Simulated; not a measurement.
# Equation of state of antimony, bcc

Level of theory: DFT, LDA (PW92), plane waves (420 eV) with PAW, scalar-relativistic. (PAW data from PBE, frozen cores regenerated.)

The cell is scaled uniformly from the relaxed one, with fractional coordinates and shape fixed. Energies are extrapolated to zero smearing, pressures are those at the given smearing. Magnetic state: spin not included.

```tsv
V (Å³/atom)	E − E₀ (meV/atom)	P (GPa)
22.460	92.5	11.67
23.480	36.0	6.75
24.501	7.3	2.87
25.522	0.2	-0.22
26.543	10.5	-2.70
27.564	34.7	-4.70
28.585	70.2	-6.31
```

Question: Fit a third-order Birch-Murnaghan equation.

Answer: V₀ = 25.39 Å³/atom, B₀ = 70 GPa, B₀′ = 4.6.

Time and hardware: 7 timed runs behind this took 0.91 to 1.3 s of wall time each (median 0.99 s), on 2 threads of Arm Neoverse V1. The hosts were shared with other jobs. The program was a development build.
